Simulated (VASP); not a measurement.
# Si3H3C in VASP: further runs, part 3 of 3

VASP 6.6.1.

### 5 Phonons, RPBE

POSCAR reads:

```
Si3H3C
1.0
    3.8402969300      0.0000000000      0.0000000000
   -1.9201484600      3.3257947000      0.0000000000
    0.0000000000      0.0000000000     23.6350759500
  Si              C               H
     6     2     6
Direct
     0.0000000000000000    0.0000000000000000    0.3482965014588534
     0.6666666699999979    0.3333333300000021    0.3825928354633944
     0.6666666699999979    0.3333333300000021    0.4828897340376209
     0.3333333300000021    0.6666666699999979    0.5171102659623792
     0.3333333300000021    0.6666666699999979    0.6174071645366054
     0.0000000000000000    0.0000000000000000    0.6517034985411465
     0.0000000000000000    0.0000000000000000    0.7330621373699806
     0.0000000000000000    0.0000000000000000    0.2669378626300195
     0.3063623163086072    0.1531811581543036    0.7499702818509232
     0.8468188418456964    0.1531811581543036    0.7499702818509232
     0.8468188418456964    0.6936376836913928    0.7499702818509232
     0.1531811581543036    0.3063623163086072    0.2500297181490768
     0.6936376836913928    0.8468188418456964    0.2500297181490768
     0.1531811581543036    0.8468188418456964    0.2500297181490768
```

INCAR.step1 reads:

```
SYSTEM = Si3H3C
PREC     = Accurate       ! precision mode
ENCUT    = 600            ! plane-wave cutoff, eV
EDIFF    = 1E-8           ! SCF threshold, eV
ISMEAR   = -1             ! smearing method
SIGMA    = 0.05           ! smearing width, eV
LREAL    = .False.        ! projectors in reciprocal space
LASPH    = .True.         ! aspherical terms in the spheres
NELM     = 100            ! most SCF steps
ALGO     = Normal         ! electronic algorithm
ISIF     = 2              ! what is computed and relaxed
LWAVE    = .False.        ! write WAVECAR
LCHARG   = .False.        ! write CHGCAR
GGA      = RP             ! functional
KPAR     = 4            
IBRION   = 2              ! ionic algorithm
NSW      = 40             ! ionic steps
EDIFFG   = -0.002         ! ionic threshold
```

INCAR.step2 reads:

```
SYSTEM = Si3H3C
PREC     = Accurate       ! precision mode
ENCUT    = 600            ! plane-wave cutoff, eV
EDIFF    = 1E-8           ! SCF threshold, eV
ISMEAR   = -1             ! smearing method
SIGMA    = 0.05           ! smearing width, eV
LREAL    = .False.        ! projectors in reciprocal space
LASPH    = .True.         ! aspherical terms in the spheres
NELM     = 100            ! most SCF steps
ALGO     = Normal         ! electronic algorithm
ISIF     = 2              ! what is computed and relaxed
LWAVE    = .False.        ! write WAVECAR
LCHARG   = .False.        ! write CHGCAR
GGA      = RP             ! functional
KPAR     = 4            
IBRION   = 6              ! ionic algorithm
NFREE    = 2            
POTIM    = 0.015          ! step
NSW      = 1              ! ionic steps
```

KPOINTS reads:

```
regular mesh
0
Gamma
  6 6 1
  0 0 0
```

Potentials or basis: VASP PAW PBE potentials, release 64 (Si, C, H).

The run is started by

```
$ cat potpaw_PBE.64/Si/POTCAR potpaw_PBE.64/C/POTCAR potpaw_PBE.64/H/POTCAR > POTCAR
$ cp INCAR.step1 INCAR
$ mpirun -np 4 vasp_std > vasp.out
$ cp CONTCAR POSCAR
$ cp INCAR.step2 INCAR
$ mpirun -np 4 vasp_std > vasp.out
```

OUTCAR:

```text
SYSTEM = Si3H3C
   PREC = Accurate
   ENCUT = 600
   EDIFF = 1E-8
   ISMEAR = -1
   LREAL = .False.
   LASPH = .True.
   NELM = 100
   ISIF = 2
   GGA = RP
   IBRION = 6
   NFREE = 2
   POTIM = 0.015
   NSW = 1

 ion  position               nearest neighbor table
   1  0.000  0.000  0.348-   8 1.92   2 2.36   2 2.36   2 2.36
   2  0.667  0.333  0.383-   1 2.36   1 2.36   1 2.36   3 2.37
   3  0.667  0.333  0.483-   4 2.36   4 2.36   4 2.36   2 2.37
   4  0.333  0.667  0.517-   3 2.36   3 2.36   3 2.36   5 2.37
   5  0.333  0.667  0.617-   6 2.36   6 2.36   6 2.36   4 2.37
   6  0.000  0.000  0.652-   7 1.92   5 2.36   5 2.36   5 2.36
   7  0.000  0.000  0.733-  10 1.09  11 1.09   9 1.09   6 1.92
   8  0.000  0.000  0.267-  14 1.09  12 1.09  13 1.09   1 1.92
   9  0.306  0.153  0.750-   7 1.09
  10  0.847  0.153  0.750-   7 1.09
[... 462 lines left out ...]
      4      -9.7572      2.00000
      5      -8.9672      2.00000
      6      -5.4224      2.00000
[... 420 lines left out ...]
  FREE ENERGIE OF THE ION-ELECTRON SYSTEM (eV)
  ---------------------------------------------------
  free  energy   TOTEN  =       -70.7175768019 eV

  energy  without entropy=      -70.7175747505  energy(sigma->0) =      -70.71757578

 INTERNAL STRAIN TENSORS FROM DISPLACED ATOMS
 ============================================

 INTERNAL STRAIN TENSOR FOR ION    1 for displacements in x,y,z  (eV/Angst):
          X           Y           Z          XY          YZ          ZX
  --------------------------------------------------------------------------------
  x     0.00000    -0.00000    -0.00000     7.76402     0.00000     3.80949
  y     7.76402    -7.76402     0.00000    -0.00000     3.80949     0.00000
  z     6.20568     6.20568   -19.21380     0.00000     0.00000     0.00000
[... 8 lines left out ...]
 INTERNAL STRAIN TENSOR FOR ION   14 for displacements in x,y,z  (eV/Angst):
          X           Y           Z          XY          YZ          ZX
  --------------------------------------------------------------------------------
  x   -20.56831    -4.33049    -2.59500    10.25314    -3.62482     7.99977
  y     8.06590     6.30944     1.49823    -8.11891     3.81418    -3.62482
  z     6.18020     2.00992     5.25937    -3.61157     3.88546    -6.72981

 Eigenvectors and eigenvalues of the dynamical matrix
   1 f  =   92.894321 THz   583.672230 2PiTHz 3098.620998 cm-1   384.179867 meV
   2 f  =   92.894320 THz   583.672229 2PiTHz 3098.620996 cm-1   384.179867 meV
   3 f  =   92.893902 THz   583.669597 2PiTHz 3098.607022 cm-1   384.178135 meV
   4 f  =   92.893901 THz   583.669597 2PiTHz 3098.607020 cm-1   384.178134 meV
   5 f  =   90.886332 THz   571.055665 2PiTHz 3031.641706 cm-1   375.875497 meV
   6 f  =   90.872011 THz   570.965683 2PiTHz 3031.164005 cm-1   375.816270 meV
[... 29 lines left out ...]
  36 f  =    2.013190 THz    12.649243 2PiTHz   67.152774 cm-1     8.325879 meV
  37 f  =    2.013190 THz    12.649243 2PiTHz   67.152773 cm-1     8.325879 meV
  38 f/i=    0.001477 THz     0.009281 2PiTHz    0.049269 cm-1     0.006109 meV
  39 f/i=    0.005331 THz     0.033494 2PiTHz    0.177813 cm-1     0.022046 meV
  40 f/i=    0.005331 THz     0.033494 2PiTHz    0.177813 cm-1     0.022046 meV
  41 f/i=    6.935472 THz    43.576856 2PiTHz  231.342447 cm-1    28.682795 meV
  42 f/i=    6.935729 THz    43.578470 2PiTHz  231.351016 cm-1    28.683857 meV

 ELASTIC MODULI CONTR FROM IONIC RELAXATION (kBar)
 Direction    XX          YY          ZZ          XY          YZ          ZX
 --------------------------------------------------------------------------------
 XX        -515.1669    -58.6531   -136.8176     -0.0000   -169.4837     -0.0000
 YY         -58.6531   -515.1669   -136.8176     -0.0000    169.4837      0.0000
 ZZ        -136.8176   -136.8176  -1379.1021     -0.0000     -0.0000     -0.0000
 XY          -0.0000     -0.0000     -0.0000   -228.2569      0.0000   -169.4837
 YZ        -169.4837    169.4837     -0.0000      0.0000   -414.5939     -0.0000
 ZX          -0.0000      0.0000     -0.0000   -169.4837     -0.0000   -414.5941
 --------------------------------------------------------------------------------
```

It took 16 min on 4 MPI ranks of Intel Xeon 6975P-C (Granite Rapids), shared host; peak memory 0.65 GiB.

What came out:

* Highest phonon frequency at Γ, LO-TO splitting left out: 3099 cm⁻¹
* Most unstable mode: 231i cm⁻¹

Phonon frequencies in cm⁻¹ (negative: imaginary):
```
              q point                                                                                                                                                                    frequencies
(0.000, 0.000, 0.000)  -231 -231 0 0 0 67 67 104 104 122 122 123 123 139 270 369 457 487 487 491 491 498 504 504 655 656 733 733 735 735 1257 1258 1428 1428 1428 1428 3031 3032 3099 3099 3099 3099
```

Caveat: some modes are imaginary.

### 6 Phonons, PBE

POSCAR reads:

```
Si3H3C
1.0
    3.8402969300      0.0000000000      0.0000000000
   -1.9201484600      3.3257947000      0.0000000000
    0.0000000000      0.0000000000     23.6350759500
  Si              C               H
     6     2     6
Direct
     0.0000000000000000    0.0000000000000000    0.3496654728192112
     0.6666666699999979    0.3333333300000021    0.3833438334653099
     0.6666666699999979    0.3333333300000021    0.4831581038971716
     0.3333333300000021    0.6666666699999979    0.5168418961028283
     0.3333333300000021    0.6666666699999979    0.6166561665346898
     0.0000000000000000    0.0000000000000000    0.6503345271807888
     0.0000000000000000    0.0000000000000000    0.7312124138168831
     0.0000000000000000    0.0000000000000000    0.2687875861831169
     0.3072868886673422    0.1536434443336711    0.7479598540671287
     0.8463565556663291    0.1536434443336711    0.7479598540671287
     0.8463565556663291    0.6927131113326579    0.7479598540671287
     0.1536434443336711    0.3072868886673422    0.2520401459328714
     0.6927131113326579    0.8463565556663291    0.2520401459328714
     0.1536434443336711    0.8463565556663291    0.2520401459328714
```

INCAR.step1 reads:

```
ALGO = Normal
EDIFF = 1E-8
EDIFFG = -0.002
ENCUT = 600
GGA = PE
IBRION = 2
ISIF = 2
ISMEAR = -1
KPAR = 4
LASPH = T
LCHARG = F
LREAL = F
LWAVE = F
NELM = 80
NSW = 40
PREC = Accurate
SIGMA = 0.05
```

INCAR.step2 reads:

```
ALGO = Normal
EDIFF = 1E-8
ENCUT = 600
GGA = PE
IBRION = 8
ISIF = 2
ISMEAR = -1
KPAR = 4
LASPH = T
LCHARG = F
LREAL = F
LWAVE = F
NELM = 80
NSW = 1
PREC = Accurate
SIGMA = 0.05
```

KPOINTS reads:

```
k-points
0
Gamma
  6 6 1
```

Potentials or basis: VASP PAW PBE potentials, release 64 (Si, C, H).

The run is started by

```
$ cat potpaw_PBE.64/Si/POTCAR potpaw_PBE.64/C/POTCAR potpaw_PBE.64/H/POTCAR > POTCAR
$ cp INCAR.step1 INCAR
$ mpirun -np 4 vasp_std > vasp.out
$ cp CONTCAR POSCAR
$ cp INCAR.step2 INCAR
$ mpirun -np 4 vasp_std > vasp.out
```

OUTCAR:

```text
EDIFF = 1E-8
   ENCUT = 600
   GGA = PE
   IBRION = 8
   ISIF = 2
   ISMEAR = -1
   LASPH = T
   LREAL = F
   NELM = 80
   NSW = 1
   PREC = Accurate

 ion  position               nearest neighbor table
   1  0.000  0.000  0.350-   8 1.91   2 2.36   2 2.36   2 2.36
   2  0.667  0.333  0.383-   1 2.36   1 2.36   1 2.36   3 2.36
   3  0.667  0.333  0.483-   4 2.36   4 2.36   4 2.36   2 2.36
   4  0.333  0.667  0.517-   3 2.36   3 2.36   3 2.36   5 2.36
   5  0.333  0.667  0.617-   6 2.36   6 2.36   6 2.36   4 2.36
[... 549 lines left out ...]

 Eigenvectors and eigenvalues of the dynamical matrix
   1 f  =   92.427772 THz   580.740818 2PiTHz 3083.058607 cm-1   382.250378 meV
   2 f  =   92.427772 THz   580.740817 2PiTHz 3083.058605 cm-1   382.250377 meV
   3 f  =   92.408431 THz   580.619297 2PiTHz 3082.413474 cm-1   382.170391 meV
   4 f  =   92.408431 THz   580.619297 2PiTHz 3082.413472 cm-1   382.170391 meV
   5 f  =   90.271520 THz   567.192687 2PiTHz 3011.133782 cm-1   373.332840 meV
   6 f  =   90.162429 THz   566.507250 2PiTHz 3007.494912 cm-1   372.881678 meV
[... 29 lines left out ...]
  36 f  =    1.995956 THz    12.540963 2PiTHz   66.577936 cm-1     8.254608 meV
  37 f  =    1.995956 THz    12.540963 2PiTHz   66.577936 cm-1     8.254608 meV
  38 f/i=    0.000749 THz     0.004704 2PiTHz    0.024974 cm-1     0.003096 meV
  39 f/i=    0.002918 THz     0.018333 2PiTHz    0.097327 cm-1     0.012067 meV
  40 f/i=    0.002918 THz     0.018333 2PiTHz    0.097327 cm-1     0.012067 meV
  41 f/i=    6.161384 THz    38.713118 2PiTHz  205.521652 cm-1    25.481426 meV
  42 f/i=    6.161683 THz    38.714996 2PiTHz  205.531623 cm-1    25.482662 meV

 ELASTIC MODULI CONTR FROM IONIC RELAXATION (kBar)
 Direction    XX          YY          ZZ          XY          YZ          ZX
 --------------------------------------------------------------------------------
 XX        -512.9186    -65.5327   -139.2821     -0.0000   -160.3237     -0.0000
 YY         -65.5327   -512.9186   -139.2821     -0.0000    160.3237      0.0000
 ZZ        -139.2821   -139.2821  -1393.3247     -0.0000     -0.0000     -0.0000
 XY          -0.0000     -0.0000     -0.0000   -223.6929      0.0000   -167.5555
 YZ        -160.3237    160.3237     -0.0000      0.0000   -382.0335     -0.0000
 ZX          -0.0000      0.0000     -0.0000   -167.5555     -0.0000   -423.0474
 --------------------------------------------------------------------------------
```

OUTCAR.step1:

```text
EDIFF = 1E-8
   EDIFFG = -0.002
   ENCUT = 600
   GGA = PE
   IBRION = 2
   ISIF = 2
   ISMEAR = -1
   LASPH = T
   LREAL = F
   NELM = 80
   NSW = 40
   PREC = Accurate

[... 465 lines left out ...]
 fundamental gap:      1.0564432903
 Fermi energy:         1.2903883441

 k-point     1 :       0.0000    0.0000    0.0000
  band No.  band energies     occupation
      1     -13.0032      2.00000
      2     -13.0012      2.00000
      3     -10.6905      2.00000
      4      -9.8531      2.00000
      5      -9.0438      2.00000
      6      -5.5241      2.00000
[... 240 lines left out ...]
  FREE ENERGIE OF THE ION-ELECTRON SYSTEM (eV)
  ---------------------------------------------------
  free  energy   TOTEN  =       -72.7050729170 eV

  energy  without entropy=      -72.7050686863  energy(sigma->0) =      -72.70507080

 reached required accuracy - stopping structural energy minimisation
```

OSZICAR.step1:

```text
N       E                     dE             d eps       ncg     rms          rms(c)
DAV:   1     0.174066695825E+03    0.17407E+03   -0.15287E+04   378   0.123E+03
DAV:   2    -0.563947741640E+02   -0.23046E+03   -0.22516E+03   493   0.206E+02
DAV:   3    -0.779123636102E+02   -0.21518E+02   -0.21337E+02   492   0.661E+01
DAV:   4    -0.787491957690E+02   -0.83683E+00   -0.83504E+00   494   0.152E+01
[... 155 lines left out ...]
       N       E                     dE             d eps       ncg     rms          rms(c)
DAV:   1    -0.727050730124E+02   -0.10904E-05   -0.43675E-05   396   0.371E-02    0.275E-03
DAV:   2    -0.727050729567E+02    0.55734E-07   -0.14677E-06   493   0.655E-03    0.169E-03
DAV:   3    -0.727050729171E+02    0.39520E-07   -0.21931E-07   459   0.224E-03    0.682E-04
DAV:   4    -0.727050729170E+02    0.99135E-10   -0.18942E-08   372   0.705E-04
  15 F= -.72705073E+02 E0= -.72705071E+02  d E =-.994078E-06
```

Run time: 19 min. Hardware: 4 MPI ranks of Intel Xeon 6975P-C (Granite Rapids), shared host; peak memory 1 GiB.

Results:

| Quantity | Value |
| --- | --- |
| Highest phonon frequency at Γ, LO-TO splitting left out | 3083 cm⁻¹ |
| Most unstable mode | 206i cm⁻¹ |

Phonon frequencies in cm⁻¹ (negative: imaginary):
```
              q point                                                                                                                                                                    frequencies
(0.000, 0.000, 0.000)  -206 -206 0 0 0 67 67 101 101 118 118 118 118 139 270 367 460 487 487 490 490 500 503 503 665 665 731 731 734 734 1247 1248 1412 1412 1413 1413 3007 3011 3082 3082 3083 3083
```

Caveat: some modes are imaginary.
